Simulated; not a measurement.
The computed numbers are results of PBE, scalar-relativistic (no spin polarisation) in a plane-wave PAW code at 420 eV, 6×6×4 k-mesh, Gaussian smearing of 0.05 eV; PAW files: the program's generated set soft_2.

The calculation on XSO, where X is one element, gave:

```
Space group                                           : P4/nmm (No. 129)
Conventional cell                                     : a = 3.978 Å, b = 3.978 Å, c = 6.784 Å, α = 90.00°, β = 90.00°, γ = 90.00°
Volume                                                : 17.90 Å³/atom
Band gap                                              : 1.12 eV
Smallest direct gap                                   : 1.12 eV
Bader charges                                         : X 2.51; O -1.31; S -1.19 e
f electrons (orthogonalised atomic orbitals)          : X 0.69
Formation energy from the elements (0 K, uncorrected) : -3.03 eV/atom
Bulk modulus (Birch–Murnaghan)                        : 134 GPa
Shear modulus (Hill)                                  : 64 GPa
Young's modulus                                       : 165 GPa
Poisson's ratio                                       : 0.30
Elastically stable                                    : yes
```

Sites: X on 2c, O on 2a, S on 2c.

Problem. Which element is X?
A. Ra
B. Pa
C. Th
D. Ac

Solution. C. X is Th, so the compound is ThSO.

The start was a prototype's sites filled with these elements; the Crystallography Open Database holds the compound in this structure.

Kohn–Sham gaps of semilocal functionals lie under measured ones, often by a third or more. No spin–orbit coupling, a notable omission for heavy elements.

Wall times with 6 atoms in the input, where recorded: PBE fixed-volume relaxation (7 runs), 9 to 14 s each; PBE single point, 16 s; PBE elastic-constant run, 1.9 min. They ran on 4 threads of Arm Neoverse V2. Launch command: `dft run input.yaml --threads 4 --pin off --max-ram 8192MiB --backend cpu --events-out ev --progress --plain --runs-dir out`. The times give a sense of scale, and aren't a controlled comparison. The hosts were shared, so the times are rough. The program was a development build.
